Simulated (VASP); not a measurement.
# InSb (Imm2) in VASP: band structure with LDA

Aim: the band structure of InSb with LDA.

All numbers are computed with VASP 6.6.1; they aren't measurements. Logs are shortened: lines on timing, memory, paths and dates and some standing lists are left out, and cuts for length are marked.

## Step 1: The structure

It takes space group Imm2 (No. 44, orthorhombic). The conventional cell has a = 4.498 Å, b = 4.666 Å, c = 6.599 Å, α = 90.00°, β = 90.00°, γ = 90.00°. In (site symmetry mm2) has 4 Sb at 2.81 to 2.84 Å as nearest neighbours. Around Sb (site symmetry mm2) lie 4 In at 2.81 to 2.84 Å.

The cell was built by a generator and isn't the measured one.

## Step 2: Band structure, LDA

Input file POSCAR:

```
InSb                                    
1.0
    4.6660026785      0.0000000000      0.0000000000
    0.0000000000      6.5987242700      0.0000000000
    0.0000000000      0.0000000000      4.4983703310
  In              Sb            
     2     2
Direct
     0.0000000000000000    0.9970609452099282    0.0000000000000000
     0.5000000000000000    0.4970609452099281    0.5000000000000000
     0.0000000000000000    0.2529390547900719    0.5000000000000000
     0.5000000000000000    0.7529390547900718    1.0000000000000000
```

Input file INCAR.step1:

```
PREC     = Accurate       # precision mode
ENCUT    = 520            # plane-wave cutoff, eV
EDIFF    = 1E-6           # SCF threshold, eV
ISMEAR   = 0              # smearing method
SIGMA    = 0.02           # smearing width, eV
LREAL    = F              # projectors in reciprocal space
LASPH    = T              # aspherical terms in the spheres
NELM     = 80             # most SCF steps
ALGO     = Fast           # electronic algorithm
ISIF     = 2              # what is computed and relaxed
LWAVE    = F              # write WAVECAR
LCHARG   = T              # write CHGCAR
NBANDS   = 26             # bands
```

Input file KPOINTS.step1:

```
Automatic mesh
0
Gamma
  7 5 7
```

Input file INCAR.step2:

```
PREC     = Accurate       # precision mode
ENCUT    = 520            # plane-wave cutoff, eV
EDIFF    = 1E-6           # SCF threshold, eV
ISMEAR   = 0              # smearing method
SIGMA    = 0.05           # smearing width, eV
LREAL    = F              # projectors in reciprocal space
LASPH    = T              # aspherical terms in the spheres
NELM     = 80             # most SCF steps
ALGO     = Fast           # electronic algorithm
ISIF     = 2              # what is computed and relaxed
LWAVE    = F              # write WAVECAR
LCHARG   = F              # write CHGCAR
NBANDS   = 26             # bands
ICHARG   = 11             # starting density
```

Input file KPOINTS.step2:

```
path GXSYGZURTZ,YT,UX,SR
15
line-mode
reciprocal
 0.0000000000  0.0000000000  0.0000000000  G
-0.5000000000  0.0000000000  0.0000000000  X

-0.5000000000  0.0000000000  0.0000000000  X
-0.5000000000  0.0000000000 -0.5000000000  S

-0.5000000000  0.0000000000 -0.5000000000  S
 0.0000000000  0.0000000000 -0.5000000000  Y

 0.0000000000  0.0000000000 -0.5000000000  Y
 0.0000000000  0.0000000000  0.0000000000  G

 0.0000000000  0.0000000000  0.0000000000  G
 0.0000000000 -0.5000000000  0.0000000000  Z

 0.0000000000 -0.5000000000  0.0000000000  Z
-0.5000000000 -0.5000000000  0.0000000000  U

-0.5000000000 -0.5000000000  0.0000000000  U
-0.5000000000 -0.5000000000 -0.5000000000  R

-0.5000000000 -0.5000000000 -0.5000000000  R
 0.0000000000 -0.5000000000 -0.5000000000  T

 0.0000000000 -0.5000000000 -0.5000000000  T
 0.0000000000 -0.5000000000  0.0000000000  Z

 0.0000000000  0.0000000000 -0.5000000000  Y
 0.0000000000 -0.5000000000 -0.5000000000  T

-0.5000000000 -0.5000000000  0.0000000000  U
-0.5000000000  0.0000000000  0.0000000000  X

-0.5000000000  0.0000000000 -0.5000000000  S
-0.5000000000 -0.5000000000 -0.5000000000  R
```

Potentials or basis: VASP PAW LDA potentials, release 64 (In_d, Sb).

Run with:

```bash
> cat potpaw_LDA.64/In_d/POTCAR potpaw_LDA.64/Sb/POTCAR > POTCAR
> cp INCAR.step1 INCAR
> cp KPOINTS.step1 KPOINTS
> mpirun -np 1 vasp_std > vasp.out
> cp INCAR.step2 INCAR
> cp KPOINTS.step2 KPOINTS
> mpirun -np 1 vasp_std > vasp.out
```

OUTCAR:

```text
PREC = Accurate
   ENCUT = 520
   EDIFF = 1E-6
   ISMEAR = 0
   LREAL = F
   LASPH = T
   NELM = 80
   ISIF = 2
   ICHARG = 11

 ion  position               nearest neighbor table
   1  0.000  0.997  0.000-   3 2.81   3 2.81   4 2.84   4 2.84
   2  0.500  0.497  0.500-   4 2.81   4 2.81   3 2.84   3 2.84
   3  0.000  0.253  0.500-   1 2.81   1 2.81   2 2.84   2 2.84
   4  0.500  0.753  0.000-   2 2.81   2 2.81   1 2.84   1 2.84

  LATTYP: Found a simple orthorhombic cell.
 ALAT       =     4.4983703310
 B/A-ratio  =     1.0372651283
 C/A-ratio  =     1.4669144122

  Lattice vectors:

 A1 = (   0.0000000000,   0.0000000000,   4.4983703310)
 A2 = (   4.6660026785,   0.0000000000,   0.0000000000)
 A3 = (   0.0000000000,   6.5987242700,   0.0000000000)

Analysis of symmetry for initial positions (statically):
=====================================================================
 Subroutine PRICEL returns following result:

  LATTYP: Found a body centered orthorhombic cell.
 ALAT       =     4.4983703310
 B/A-ratio  =     1.0372651283
 C/A-ratio  =     1.4669144122

  Lattice vectors:

 A1 = (  -2.3330013393,  -3.2993621350,  -2.2491851655)
 A2 = (   2.3330013393,  -3.2993621350,   2.2491851655)
 A3 = (  -2.3330013393,   3.2993621350,   2.2491851655)

   2 primitive cells build up your supercell.

 Routine SETGRP: Setting up the symmetry group for a
 simple orthorhombic supercell.

 Subroutine GETGRP returns: Found  4 space group operations
 (whereof  4 operations were pure point group operations)
 out of a pool of  8 trial point group operations.

The static configuration has the point symmetry C_2v.

Analysis of symmetry for dynamics (positions and initial velocities):
=====================================================================
 Subroutine PRICEL returns following result:

  LATTYP: Found a body centered orthorhombic cell.
 ALAT       =     4.4983703310
 B/A-ratio  =     1.0372651283
 C/A-ratio  =     1.4669144122

  Lattice vectors:

 A1 = (  -2.3330013393,  -3.2993621350,  -2.2491851655)
 A2 = (   2.3330013393,  -3.2993621350,   2.2491851655)
 A3 = (  -2.3330013393,   3.2993621350,   2.2491851655)

   2 primitive cells build up your supercell.

 Routine SETGRP: Setting up the symmetry group for a
 simple orthorhombic supercell.

 Subroutine GETGRP returns: Found  4 space group operations
 (whereof  4 operations were pure point group operations)
 out of a pool of  8 trial point group operations.

The dynamic configuration has the point symmetry C_2v.

 Subroutine INISYM returns: Found  4 space group operations
 (whereof  4 operations are pure point group operations),
 and found     2 'primitive' translations

----------------------------------------------------------------------------------------

                                     Primitive cell

  volume of cell :      69.2517

  direct lattice vectors                    reciprocal lattice vectors
    -2.333001339 -3.299362135 -2.249185166    -0.214316208 -0.151544444  0.000000000
     2.333001339 -3.299362135  2.249185166     0.000000000 -0.151544444  0.222302729
    -2.333001339  3.299362135  2.249185166    -0.214316208  0.000000000  0.222302729

  length of vectors
     4.624664275  4.624664275  4.624664275     0.262482676  0.269043160  0.308787856

  position of ions in fractional coordinates (direct lattice)
     0.002939055  0.002939055  0.000000000
     0.747060945  0.247060945  0.500000000

  ion indices of the primitive-cell ions
   primitive index   ion index
                 1           1
                 2           4

----------------------------------------------------------------------------------------

 KPOINTS: path GXSYGZURTZ,YT,UX,SR

Interpolating k-points between supplied coordinates.

 Line segments in fractional coordinates (reciprocal lattice):
    0.000000  0.000000  0.000000  ... -0.500000  0.000000  0.000000
   -0.500000  0.000000  0.000000  ... -0.500000  0.000000 -0.500000
   -0.500000  0.000000 -0.500000  ...  0.000000  0.000000 -0.500000
    0.000000  0.000000 -0.500000  ...  0.000000  0.000000  0.000000
    0.000000  0.000000  0.000000  ...  0.000000 -0.500000  0.000000
    0.000000 -0.500000  0.000000  ... -0.500000 -0.500000  0.000000
   -0.500000 -0.500000  0.000000  ... -0.500000 -0.500000 -0.500000
   -0.500000 -0.500000 -0.500000  ...  0.000000 -0.500000 -0.500000
    0.000000 -0.500000 -0.500000  ...  0.000000 -0.500000  0.000000
    0.000000  0.000000 -0.500000  ...  0.000000 -0.500000 -0.500000
   -0.500000 -0.500000  0.000000  ... -0.500000  0.000000  0.000000
   -0.500000  0.000000 -0.500000  ... -0.500000 -0.500000 -0.500000

 Generated    15 points on each line segment, for a total of    180 k-points:

 Following reciprocal coordinates:
            Coordinates               Weight
  0.000000  0.000000  0.000000      0.005556
 -0.035714  0.000000  0.000000      0.005556
 -0.071429  0.000000  0.000000      0.005556
 -0.107143  0.000000  0.000000      0.005556
 -0.142857  0.000000  0.000000      0.005556
 -0.178571  0.000000  0.000000      0.005556
[... 16 lines left out ...]
 -0.500000  0.000000 -0.250000      0.005556
 -0.500000  0.000000 -0.285714      0.005556
 [... further k-points ...]
   k-points           NKPTS =    180   k-points in BZ     NKDIM =    180   number of bands    NBANDS=     26
   number of dos      NEDOS =    301   number of ions     NIONS =      4
   total plane-waves  NPLWV =  64800
   dimension x,y,z NGX =    36 NGY =   50 NGZ =   36
   dimension x,y,z NGXF=    72 NGYF=  100 NGZF=   72
   ions per type =               2   2
   NGX,Y,Z   is equivalent  to a cutoff of  12.83, 12.60, 13.30 a.u.
   NGXF,Y,Z  is equivalent  to a cutoff of  25.65, 25.19, 26.61 a.u.
 SYSTEM =  unknown system
   PREC   = accura    normal or accurate (medium, high low for compatibility)
   ISTART =      0    job   : 0-new  1-cont  2-samecut
   ICHARG =     11    charge: 1-file 2-atom 10-const
   ISPIN  =      1    spin polarized calculation?
   LNONCOLLINEAR =      F non collinear calculations
   LSORBIT =      F    spin-orbit coupling
   LASPH  =      T    aspherical Exc in radial PAW
   ENCUT  =  520.0 eV  38.22 Ry    6.18 a.u.   8.68 12.27  8.36*2*pi/ulx,y,z
   NELM   =     80;   NELMIN=  2; NELMDL=  0     # of ELM steps
   EDIFF  = 0.1E-05   stopping-criterion for ELM
   LREAL  =      F    real-space projection
   EDIFFG = 0.1E-04   stopping-criterion for IOM
   NSW    =      0    number of steps for IOM
   IBRION =     -1    ionic relax: 0-MD 1-quasi-New 2-CG
   NFREE  =      0    steps in history (QN), initial steepest desc. (CG)
   ISIF   =      2    stress and relaxation
   ISYM   =      2    0-nonsym 1-usesym 2-fastsym
   POTIM  = 0.5000    time-step for ionic-motion
   TEBEG  =    0.0;   TEEND  =   0.0 temperature during run
   PSTRESS=    0.0 pullay stress
   NELECT =      36.0000    total number of electrons
   NUPDOWN=      -1.0000    fix difference up-down
   EMIN   =  10.00;   EMAX   =-10.00  energy-range for DOS
   EFERMI =   0.00;   METHOD = LEGACY
   ISMEAR =     0;   SIGMA  =   0.05  broadening in eV -4-tet -1-fermi 0-gaus
   EFERMI_NEDOS =   21; number of points for ismear=-14 and -15
   IALGO  =     68    algorithm
   IMIX   =      4    mixing-type and parameters
     AMIX     =   0.40;   BMIX     =  1.00
     AMIX_MAG =   1.60;   BMIX_MAG =  1.00
  volume/ion in A,a.u.               =      34.63       233.67
  Fermi-wavevector in a.u.,A,eV,Ry     =   1.044774  1.974336 14.851471  1.091552
  Thomas-Fermi vector in A             =   2.179541
   LORBIT       =      0    0 simple, 1 ext, 2 COOP (PROOUT), +10 PAW based schemes
   GGA     = CA    functional components
   LHFCALC =     F    Hartree Fock is set to
   AEXX    =    0.0000 exact exchange contribution
   IVDW    =     0    specifies the selected vdW correction
   LEPSILON=     F    determine dielectric tensor
   LRPA    =     F    only Hartree local field effects (RPA)
 non-spin polarized calculation
 RMM-DIIS sequential band-by-band and
 Gauss-broadening in eV      SIGMA  =   0.05
  energy-cutoff  :      520.00
  volume of cell :      138.50
 maximum number of plane-waves:      3764
 NGX is ok and might be reduce to    36

 number of electron      36.0000000 magnetization

 Free energy of the ion-electron system (eV)
  ---------------------------------------------------
  ext. energy  EPLUGINS =         0.00000000
  ---------------------------------------------------
  free energy    TOTEN  =       -15.52583589 eV

  energy without entropy =      -15.52453850  energy(sigma->0) =      -15.52518719

 E-fermi :   4.8350     XC(G=0):  -8.9173

 val. band max:        4.8252352249   @ k =  -0.0357   0.0000   0.0000
 cond. band min:       4.8390845570   @ k =  -0.0714   0.0000   0.0000
 fundamental gap:      0.0138493321
 Fermi energy:         4.8349634355

 k-point     1 :       0.0000    0.0000    0.0000
  band No.  band energies     occupation
      1      -9.8995      2.00000
      2      -9.8248      2.00000
      3      -9.8225      2.00000
      4      -9.8211      2.00000
      5      -9.7835      2.00000
      6      -9.7779      2.00000
[... 18 lines left out ...]
     25      10.2265      0.00000
     26      12.7293      0.00000

 k-point     2 :      -0.0357    0.0000    0.0000
  band No.  band energies     occupation
      1      -9.8992      2.00000
      2      -9.8246      2.00000
      3      -9.8224      2.00000
      4      -9.8214      2.00000
      5      -9.7836      2.00000
      6      -9.7782      2.00000
[... 18 lines left out ...]
     25      10.2711      0.00000
     26      12.6343      0.00000

 k-point     3 :      -0.0714    0.0000    0.0000
  band No.  band energies     occupation
      1      -9.8983      2.00000
      2      -9.8240      2.00000
      3      -9.8224      2.00000
      4      -9.8220      2.00000
      5      -9.7839      2.00000
      6      -9.7790      2.00000
[... 572 lines left out ...]
 k-point    23 :      -0.5000    0.0000   -0.2500
  band No.  band energies     occupation
      1      -9.8839      2.00000
      2      -9.8839      2.00000
      3      -9.7931      2.00000
      4      -9.7931      2.00000
      5      -9.7888      2.00000
      6      -9.7888      2.00000
[... 18 lines left out ...]
     25      11.2992      0.00000
     26      11.3000      0.00000

 k-point    24 :      -0.5000    0.0000   -0.2857
  band No.  band energies     occupation
      1      -9.8878      2.00000
      2      -9.8878      2.00000
      3      -9.7903      2.00000
      4      -9.7903      2.00000
      5      -9.7871      2.00000
      6      -9.7871      2.00000
[... 18 lines left out ...]
     25      11.4946      0.00000
     26      11.4948      0.00000

 [... further k-points ...]

------------------------ aborting loop because EDIFF is reached ----------------------------------------

  FORCE on cell =-STRESS in cart. coord.  units (eV):
  Direction    XX          YY          ZZ          XY          YZ          ZX
  --------------------------------------------------------------------------------------
  -------------------------------------------------------------------------------------
  Total        0.1599919     -1.2896625      2.4704343      0.0000000      0.0000000      0.0000000
  in kB        1.8507525    -14.9185454     28.5774666      0.0000000      0.0000000      0.0000000
  external PRESSURE =       5.1698912 kB  Pullay stress =       0.0000000 kB

 VOLUME and BASIS-vectors are now :
 -----------------------------------------------------------------------------
  energy-cutoff  :      520.00
  volume of cell :      138.50
      direct lattice vectors                 reciprocal lattice vectors
     4.666002678  0.000000000  0.000000000     0.214316208  0.000000000  0.000000000
     0.000000000  6.598724270  0.000000000     0.000000000  0.151544444  0.000000000
     0.000000000  0.000000000  4.498370331     0.000000000  0.000000000  0.222302729

 POSITION                                       TOTAL-FORCE (eV/Angst)
 -----------------------------------------------------------------------------------
      0.00000      6.57933      0.00000        -0.000000     -0.065647      0.000000
      2.33300      3.27997      2.24919        -0.000000     -0.065647      0.000000
      0.00000      1.66908      2.24919         0.000000      0.065647      0.000000
      2.33300      4.96844      0.00000        -0.000000      0.065647      0.000000
 -----------------------------------------------------------------------------------
    total drift:                                0.000000      0.007232      0.000000

  FREE ENERGIE OF THE ION-ELECTRON SYSTEM (eV)
  ---------------------------------------------------
  free  energy   TOTEN  =       -15.5258358883 eV

  energy  without entropy=      -15.5245385011  energy(sigma->0) =      -15.52518719
```

Wall time 3.5 min (1 thread of Intel Xeon 6975P-C (Granite Rapids), shared host); peak memory 0.6 GiB.

Results:

```
Band gap along the path : none (metal or under the smearing width)
```

Levels at the corners of the path, in eV from the Fermi level:
| point | band 15 | band 16 | band 17 | band 18 | band 19 | band 20 | band 21 | band 22 |
| --- | --- | --- | --- | --- | --- | --- | --- | --- |
| Γ | -2.10 | -0.63 | -0.22 | -0.19 | 0.04 | 0.97 | 1.47 | 2.64 |
| X | -2.89 | -2.89 | -0.97 | -0.97 | 2.06 | 2.06 | 4.24 | 4.24 |
| X | -2.89 | -2.89 | -0.97 | -0.97 | 2.06 | 2.06 | 4.24 | 4.24 |
| S | -2.37 | -2.37 | -2.36 | -2.36 | 1.09 | 1.09 | 1.12 | 1.12 |
| S | -2.37 | -2.37 | -2.36 | -2.36 | 1.09 | 1.09 | 1.12 | 1.12 |
| Y | -2.85 | -2.85 | -1.22 | -1.22 | 1.64 | 1.64 | 4.10 | 4.10 |
| Y | -2.85 | -2.85 | -1.22 | -1.22 | 1.64 | 1.64 | 4.10 | 4.10 |
| Γ | -2.10 | -0.63 | -0.22 | -0.19 | 0.04 | 0.97 | 1.47 | 2.64 |
| Γ | -2.10 | -0.63 | -0.22 | -0.19 | 0.04 | 0.97 | 1.47 | 2.64 |
| Z | -1.63 | -1.63 | -1.31 | -1.31 | 1.42 | 1.42 | 2.28 | 2.28 |
| Z | -1.63 | -1.63 | -1.31 | -1.31 | 1.42 | 1.42 | 2.28 | 2.28 |
| U | -1.16 | -1.16 | -0.92 | -0.92 | 0.40 | 0.40 | 3.66 | 3.66 |
| U | -1.16 | -1.16 | -0.92 | -0.92 | 0.40 | 0.40 | 3.66 | 3.66 |
| R | -2.93 | -2.93 | -2.80 | -2.80 | 3.13 | 3.13 | 3.68 | 3.68 |
| R | -2.93 | -2.93 | -2.80 | -2.80 | 3.13 | 3.13 | 3.68 | 3.68 |
| T | -1.18 | -1.18 | -1.17 | -1.17 | 0.12 | 0.12 | 3.54 | 3.54 |
| T | -1.18 | -1.18 | -1.17 | -1.17 | 0.12 | 0.12 | 3.54 | 3.54 |
| Z | -1.63 | -1.63 | -1.31 | -1.31 | 1.42 | 1.42 | 2.28 | 2.28 |
| Y | -2.85 | -2.85 | -1.22 | -1.22 | 1.64 | 1.64 | 4.10 | 4.10 |
| T | -1.18 | -1.18 | -1.17 | -1.17 | 0.12 | 0.12 | 3.54 | 3.54 |
| U | -1.16 | -1.16 | -0.92 | -0.92 | 0.40 | 0.40 | 3.66 | 3.66 |
| X | -2.89 | -2.89 | -0.97 | -0.97 | 2.06 | 2.06 | 4.24 | 4.24 |
| S | -2.37 | -2.37 | -2.36 | -2.36 | 1.09 | 1.09 | 1.12 | 1.12 |
| R | -2.93 | -2.93 | -2.80 | -2.80 | 3.13 | 3.13 | 3.68 | 3.68 |

Caveat: the log is that of the step along the path at fixed density, whose energy, stress, charges and moments have no meaning; spin-orbit coupling is left out, which moves the levels of the heavy elements.
